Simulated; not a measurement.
Theory: DFT PBE, scalar-relativistic, plane waves, PAW. Settings: cutoff 420 eV, Γ-centred meshes spaced at most about 0.3 Å⁻¹, and about 0.25 Å⁻¹ or finer for metals (2π included), Gaussian smearing. No spin polarisation in the final relaxations.

All energies are static (0 K, no zero-point motion).

Compare these two cells of Zr3SeS2, each relaxed at this level.

A.

```xyz
6
Lattice="3.2695 0.0000 0.0000 0.0000 3.2695 0.0000 0.0000 0.0000 9.8177" Properties=species:S:1:pos:R:3 pbc="T T T"
Zr    1.6348    1.6348    1.6994
Zr    1.6348    1.6348    4.9089
Zr    1.6348    1.6348    8.1183
Se    0.0000    0.0000    0.0000
S     0.0000    0.0000    3.3003
S     0.0000    0.0000    6.5174
```

B.

```xyz
6
Lattice="6.3632 0.0000 0.0000 -3.1816 5.5107 0.0000 0.0000 0.0000 3.6024" Properties=species:S:1:pos:R:3 pbc="T T T"
Zr    3.1816    0.0000    1.8012
Zr    1.5908    2.7553    1.8012
Zr   -1.5908    2.7553    1.8012
Se    0.0000    0.0000    0.0000
S     3.1816    1.8369    0.0000
S     0.0000    3.6738    0.0000
```

Question: Which is lower in energy, and by how much?

Answer: A is lower, by 0.40 eV/atom. A has Se and S ordered on caesium chloride sites, space group P4/mmm (No. 123), 17.5 Å³/atom and no gap on its mesh; B has space group P6/mmm (No. 191), 21.1 Å³/atom and no gap. Counting S or Se atoms around Zr (for each partner element, those within 1.25 times its shortest distance or 1.15 times the sum of covalent radii, where it is the nearest in units of that sum or under 1.3; a plus sign parts groups by distance over the sum of covalent radii), A has Zr 8 and B has Zr 4+4. The denser one is the lower, and pressure would at first widen the difference. In A, around Zr on a site of symmetry 4mm lie 4 S at 2.81 Å, 4 Se at 2.87 Å and 6 Zr at 3.21–3.40 Å; Se is surrounded by 8 Zr at 2.87 Å, 4 Se at 3.27 Å and 2 S at 3.30 Å; S is surrounded by 8 Zr at 2.81–2.82 Å, 5 S at 3.22–3.27 Å and 1 Se at 3.30 Å; 1 more site not described. In B, Zr is surrounded by 4 S at 2.57 Å, 4 Zr at 3.18 Å, 2 Zr at 3.60 Å and 4 Se at 3.66 Å; around Se lie 2 Se at 3.60 Å, 12 Zr at 3.66 Å and 6 S at 3.67 Å; S is surrounded by 6 Zr at 2.57 Å, 5 S at 3.60–3.67 Å and 3 Se at 3.67 Å. Both come from invented guesses. A third cell relaxed alike, in P-6m2, lies 103 meV/atom below the lower of the two.

Cells relaxed within their symmetry can be saddle points.

Cost: 3 of the runs behind this (PBE cell relaxation; inputs of 6 atoms) took 52 s to 2.8 min of wall time each, on one thread of Arm Neoverse V2. Launch command: `dft run input.yaml --threads 1 --pin off --max-ram 2560MiB --backend cpu --events-out ev --progress --plain --runs-dir out`. The hosts were shared, so the times are rough. The program was a development build.
